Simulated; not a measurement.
An input:

```yaml
crystal:
  lattice:
    - [1.7138579751, 0.0, 0.0]
    - [-0.8569289875, 1.4842445449, 0.0]
    - [0.0, 0.0, 6.8689994096]
  atoms:
    - { symbol: C, position: [0.3333333333, 0.6666666667, 0.25] }
    - { symbol: C, position: [0.6666666667, 0.3333333333, 0.75] }
hamiltonian:
  xc: r2scan0
  pseudopotentials:
    kind: paw
    paw:
      C: "pseudopotentials/C.paw"
basis:
  ecutwfc: 500
  fft_grid_basis: typed
kpoints:
  mp_grid: { grid: [11, 11, 3], shift: [0, 0, 0] }
magnetization:
  spin_polarized: false
scf:
  occupations: { method: fermi_dirac, width: 0.1 }
```

and its output:

```
Engine: dft, aarch64-unknown-linux-gnu
Pseudopotentials: kind: paw
Pseudopotential: C, paw, valence charge 4, recommended cutoff 500 eV (meta_gga) 
Functional definition: r2SCAN0
  parameter a = 0.25
  parameter k0 = 0.174
  parameter k1 = 0.065
  parameter a1 = 4.9479
  exchange = (1 - a)*r2scan_x(k0 = k0, k1 = k1, a1 = a1) + a*exact_x
  correlation = r2scan_c
Crystal: 2 atoms, lattice volume = 17.473 Å³
Basis set: ecut = 500 eV, 439 PW (Γ), exchange–correlation on 60×60×216 points (64 copies of the dense FFT grid, shifted against one another)
Bands: 8, of which v1, the nominal top of the filled ones, is band 4 counted from 1 (3 counted from 0)
Symmetry: 24 space group operations
Space group: P63/mmc (ITA 194), of the structure as read, at distance tolerance 2.6e-5 Å
k-points: 32 of 363
Non-local potential: C, projectors of the file, l = 0: 2, l = 1: 2, l = 2: 1
PAW form: soft (Blöchl's): semilocal exchange-correlation on the pseudo side does not see the compensation charge
PAW frozen core: C, regenerated for the run's functional, and the local potential with it (the file was generated under x = pbe(κ = 0.804, μ = 0.2195149727645171), c = pbe(β = 0.06672455060314922))
PAW one-centre angular grid: C, 302 points (default); XC on 239 of its mesh's 2573 points in the sphere
Initial density: superposition of atomic densities (neutral atoms: chi_scale 0, normalization atom), corrected by the library's trained network
Initial wavefunctions: pseudopotential atomic-orbital guess
Functional: x = r2scan, c = r2scan; τ floored in thin density (d = 2e-4 eV/Å³), warm-up for x = 0.75 r2scan + 0.25 exact, c = r2scan; τ floored in thin density (d = 2e-4 eV/Å³)
SCF iter   1: F=—  HF=-494.925477 eV  |F-HF|=—  |Δ(HF+E_count)|=         —  Δρ=1.67e-2  dr2=2.90e-2  dr2_τ=1.11e-1  ethr=1.77e-3  ⟨swp⟩=4.8  Hψ=1086  notcnv=0
SCF iter   2: F=—  HF=-494.938535 eV  |F-HF|=—  |Δ(HF+E_count)|=   1.31e-2  Δρ=1.03e-2  dr2=1.10e-2  dr2_τ=2.35e-4  ethr=3.63e-4  ⟨swp⟩=2.1  Hψ=512  notcnv=0
iter 3 solved again at ethr=1.21e-6 eV; its pass at ethr=1.38e-4 eV (dr2=9.71e-5 eV) is discarded
SCF iter   3: F=—  HF=-494.938825 eV  |F-HF|=—  |Δ(HF+E_count)|=   2.90e-4  Δρ=1.28e-3  dr2=9.84e-5  dr2_τ=1.45e-5  ethr=1.21e-6  ⟨swp⟩=2.7  Hψ=987  notcnv=0
SCF iter   4: F=—  HF=-494.938845 eV  |F-HF|=—  |Δ(HF+E_count)|=   1.94e-5  Δρ=4.63e-4  dr2=1.13e-5  dr2_τ=1.40e-6  ethr=1.21e-6  ⟨swp⟩=2.7  Hψ=435  notcnv=0
SCF iter   5: F=—  HF=-494.938861 eV  |F-HF|=—  |Δ(HF+E_count)|=   1.67e-5  Δρ=2.51e-5  dr2=4.97e-8  dr2_τ=5.04e-9  ethr=1.41e-7  ⟨swp⟩=2.0  Hψ=928  notcnv=0
SCF iter   6: F=-494.938861 eV  HF=-494.938861 eV  |F-HF|=3.39e-11  |Δ(HF+E_count)|=   2.02e-9  Δρ=1.27e-6  dr2=1.37e-10  dr2_τ=6.18e-11  ethr=6.22e-10  ⟨swp⟩=2.1  Hψ=405  notcnv=0
SCF 1 converged in 6 iterations: F = -494.938861 eV  dr2 = 1.37e-10
Initial density: handed on by an earlier stage of this run
Initial wavefunctions: those handed on with the density
Functional: x = 0.75 r2scan + 0.25 exact, c = r2scan; τ floored in thin density (d = 2e-4 eV/Å³)
Frozen-core exchange: fock
iter 1 solved again at ethr=8.03e-5 eV; its pass at ethr=1.00e-1 eV (dr2=6.43e-3 eV) is discarded
SCF iter   1: F=—  HF=-494.012795 eV  |F-HF|=—  |Δ(HF+E_count)|=         —  Δρ=8.56e-3  dr2=7.93e-3  dr2_τ=1.27e-3  ethr=8.03e-5  ⟨swp⟩=3.6  Hψ=1188  notcnv=0
SCF iter   2: F=—  HF=-494.016327 eV  |F-HF|=—  |Δ(HF+E_count)|=   3.53e-3  Δρ=4.11e-3  dr2=1.64e-3  dr2_τ=2.82e-5  ethr=8.03e-5  ⟨swp⟩=2.0  Hψ=390  notcnv=0
SCF iter   3: F=—  HF=-494.016342 eV  |F-HF|=—  |Δ(HF+E_count)|=   1.43e-5  Δρ=4.18e-4  dr2=1.61e-5  dr2_τ=3.14e-7  ethr=1.65e-5  ⟨swp⟩=2.0  Hψ=393  notcnv=0  defer=1
SCF iter   4: F=-494.016351 eV  HF=-494.016351 eV  |F-HF|=6.10e-8  |Δ(HF+E_count)|=   9.45e-6  Δρ=7.64e-5  dr2=4.32e-7  dr2_τ=3.79e-8  ethr=1.33e-7  ⟨swp⟩=3.1  Hψ=619  notcnv=0  defer=1
SCF 2 stopped early in 4 iterations: F = -494.016351 eV  dr2 = 4.32e-7
hybrid outer 1: dexx = +7.246e-3 eV, tail = 3.97e-6 eV
Frozen-core exchange: fock
SCF iter   1: F=—  HF=-494.016385 eV  |F-HF|=—  |Δ(HF+E_count)|=         —  Δρ=2.96e-5  dr2=4.14e-8  dr2_τ=9.66e-9  ethr=2.48e-7  ⟨swp⟩=4.0  Hψ=714  notcnv=0
SCF iter   2: F=-494.016385 eV  HF=-494.016385 eV  |F-HF|=7.94e-9  |Δ(HF+E_count)|=   6.57e-8  Δρ=1.66e-5  dr2=8.92e-9  dr2_τ=2.14e-9  ethr=4.81e-10  ⟨swp⟩=3.2  Hψ=527  notcnv=0  defer=1
SCF 3 converged in 2 iterations: F = -494.016385 eV  dr2 = 8.92e-9
hybrid outer 2: dexx = +6.724e-8 eV, tail = 2.50e-8 eV, Δε = 4.21e-3 eV (about 3.45e-4 eV left of the loop's levels)
hybrid SCF converged: 2 outer / 6 inner (+6 warm-up), last move |dexx| = 6.72e-8 eV, tail = 2.50e-8 eV
Stability not checked: this state was not tested for a lower state beside it, because the functional holds exact exchange (a hybrid, or Hartree-Fock), whose exchange loop this test does not read (fock_operator; see scf.lower_state_search)
Free energy (F): -494.016385 eV
Frozen-core exchange: fock
Harris-Foulkes:  -494.016385 eV  (|F-HF|=7.94e-9)
Internal energy: -494.013926 eV  (E = F + TS)
E sigma→0 (E₀):  -494.015156 eV
Entropy (-TS):   -0.002459 eV (-1.230 meV/atom)
Fermi energy:    8.405612 eV
--- Per-component energies (eV) ---
  E_band       = -24.534438
  E_kinetic    = 169.386062
  E_local      = -264.446961  (includes V_loc(G=0)·N_el)
  E_nonlocal   = 52.206744
  E_hartree    = 79.702686
  E_xc         = -71.441113
  E_vxc        = -97.268612  (∫ρ·V_xc dr)
  E_exx        = -19.313889  (= α·E_x^exact, valence–valence)
  E_paw        = -199.375539  (= ΣΔE_a)
  E_vpaw       = -9.809035  (= ΣTr[D̂ρ^β])
  E_aug_tail   = 0.000005  (compensation charges beyond the density's cutoff)
  E_vtau       = 4.618982  (kinetic-family band-sum trace: ∫τ·v_τ [+ j·A + Jᵃ·Aᵃ] dr)
  E_ewald      = -240.662404
  E_core_change = -0.069517  (= ΣΔE_core)
  E_smearing   = -0.002459  (= −TS)
  E_closure    = -0.000000  (closes the sum)
  Σ components = -494.016385   (vs F -494.016385, Δ=-5.68e-14)
--- Band table (eV; the first three rows and the last of 32) ---
  k-point 0: bands = ["-17.2873", "-17.0488", "-3.5681", "-1.6378", "12.1813", "19.3214", "25.7197"]
  k-point 1: bands = ["-17.2298", "-17.1106", "-3.1462", "-2.1910", "13.5302", "16.7518", "27.5323"]
  k-point 2: bands = ["-16.8042", "-16.5704", "-2.9717", "-1.0658", "12.6882", "19.8173", "24.6720"]
  k-point 31: bands = ["-1.2775", "-1.2579", "2.1310", "2.1501", "9.4912", "9.5047", "13.6906"]
  guard bands above this table: 1 of the run's 8 bands, where the rule asks 2: the bands that hold charge and the lowest empty level above them stay in the table. The solve was not asked for them (output.publish_guard_bands: true or output.eigenvalues: true publishes all)
```

Launched by

```sh
dft run input.yaml --threads 4 --pin off --max-ram 8192MiB --backend cpu --events-out ev --progress --plain --runs-dir out
```

On 4 threads of Arm Neoverse V1 (shared host) this took about 3.5 s of wall time and 11 s of CPU time, with 0.72 GiB at the peak.
